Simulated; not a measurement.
# LaCoO3 (perovskite): zero-pressure volume and bulk modulus with BLYP

The task here is to estimate one member of a computed series from the others.

Method: DFT BLYP with U = 3.3 eV on Co 3d, scalar-relativistic, plane waves, PAW.

1 further run of the same task is left out (set aside as unsound or not needed).

## The starting structure

Symmetry: Pm-3m, No. 221, cubic system. The conventional cell has a = 3.820 Å, b = 3.820 Å, c = 3.820 Å, α = 90.00°, β = 90.00°, γ = 90.00°. La (site symmetry m-3m) has 12 O at 2.70 Å as nearest neighbours. Co (site symmetry m-3m) has 6 O at 1.91 Å as nearest neighbours. O (site symmetry 4/mmm) is surrounded by 2 Co at 1.91 Å and 4 La at 2.70 Å.

Coordinates:

```xyz
5
Lattice="3.8200 0.0000 0.0000 0.0000 3.8200 0.0000 0.0000 0.0000 3.8200" Properties=species:S:1:pos:R:3 pbc="T T T"
La    0.0000    0.0000    0.0000
Co    1.9100    1.9100    1.9100
O     0.0000    1.9100    1.9100
O     1.9100    1.9100    0.0000
O     1.9100    0.0000    1.9100
```

An earlier run at PBE+U (U_eff = 3.3 eV on Co 3d) left this cell at 11.149 Å³/atom and -0.07 GPa (6×6×6 mesh), mesh gap 0.64 eV, no moment left.

The first run:

File input.yaml:

```yaml
crystal:
  lattice:
    - [3.820000731, 0.0, 0.0]
    - [0.0, 3.820000731, 0.0]
    - [0.0, 0.0, 3.820000731]
  atoms:
    - { symbol: La, position: [0.0, 0.0, 0.0] }
    - { symbol: Co, position: [0.5, 0.5, 0.5], spin: 0.05 }
    - { symbol: O, position: [0.0, 0.5, 0.5] }
    - { symbol: O, position: [0.5, 0.5, 0.0] }
    - { symbol: O, position: [0.5, 0.0, 0.5] }
basis:
  ecutwfc: 420
  ecutrho_ratio: 4
kpoints:
  mp_grid: { grid: [6, 6, 6] }
hamiltonian:
  xc: blyp
  hubbard: { sites: [{ species: Co, l: d, u_eff: 3.3 }] }
scf:
  occupations: { method: gaussian, width: 0.05 }
  lower_state_search: "off"
output:
  forces: true
  stress: true
  eigenvalues: true
  populations: true
  hubbard: { sites: [{ species: La, l: f }, { species: Co, l: d }] }
magnetization:
  spin_polarized: true
checkpoint:
  read: start.run
  write: ck
  compress: false
  write_wavefunctions: false
  write_every: 100000
```

start.run holds the state of a PBE+U run on this cell.

The run is started by

```console
$ dft run input.yaml --threads 8 --pin off --max-ram 12288MiB --backend cpu --events-out ev --progress --plain --runs-dir out
```

Steps of the session up to this table: At the given cell; Stepping to 11.727 Å³/atom; Stepping to 11.600 Å³/atom; Volume × 0.98 of the new zero; Volume × 1.02 of the new zero; Volume × 0.96 of the new zero; Volume × 1.04 of the new zero.

One of the session's tables, all rows but one given; the rest of the session is left out.

It belongs to the step «Energy and pressure against volume». 

| volume (Å³/atom) | energy (meV/atom) | pressure (GPa) |
| --- | --- | --- |
| 11.136 | 11.31 | 8.03 |
| 11.368 | 2.62 | 3.79 |
| 11.600 | 0.00 | 0.00 |
| 11.832 | ? | ? |
| 12.064 | 9.64 | -6.44 |

**Question.** Estimate the row for volume (Å³/atom) = 11.832.

Worked estimate for «energy (meV/atom)». A straight line through the neighbours (11.600, 0.00) and (12.064, 9.64) gives 0.00 + (9.64 − 0.00) × (11.832 − 11.600) / (12.064 − 11.600) = 4.82; a parabola fitted to 3 rows on both sides gives 2.34.

As computed: energy (meV/atom): 2.46; pressure (GPa): -3.40. In «energy (meV/atom)» the line misses by +2.36 and the parabola by -0.12.

Caveats from the session: Warnings in the runs' records: seeded moment not kept.

Wall time of the runs with 5 atoms in the input, where recorded: PBE+U single point, 1.5 s; BLYP+U single point (7 runs), 1.6 to 1.8 s each. They ran on 8 threads of Arm Neoverse V2. The times give a sense of scale, and aren't a controlled comparison. The hosts were shared, so the times are rough. The program was a development build.
